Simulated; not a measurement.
## Equation of state of ruthenium, hcp

The calculation used an electronic-structure code, DFT, r2SCAN, plane waves (500 eV) with PAW, scalar-relativistic. (PAW data from PBE, frozen cores regenerated.)

The cell is scaled uniformly from the relaxed one, with fractional coordinates and shape fixed. Energies are extrapolated to zero smearing, pressures are those at the given smearing. Magnetic state: spin not included.

| V (Å³/atom) | E − E₀ (meV/atom) | P (GPa) |
| --- | --- | --- |
| 11.880 | 259.2 | 58.47 |
| 12.420 | 105.1 | 34.33 |
| 12.960 | 23.7 | 15.17 |
| 13.500 | -0.1 | -0.03 |
| 14.040 | 22.0 | -12.06 |
| 14.580 | 80.1 | -21.55 |
| 15.120 | 166.8 | -29.00 |

Fit a third-order Birch-Murnaghan equation.

V₀ = 13.49 Å³/atom, B₀ = 338 GPa, B₀′ = 4.8.

Time and hardware: 7 timed runs behind this (r2SCAN equation of state; inputs of 2 atoms) took 24 to 40 s of wall time each (median 31 s), on one thread (processor not recorded). The program was a development build.
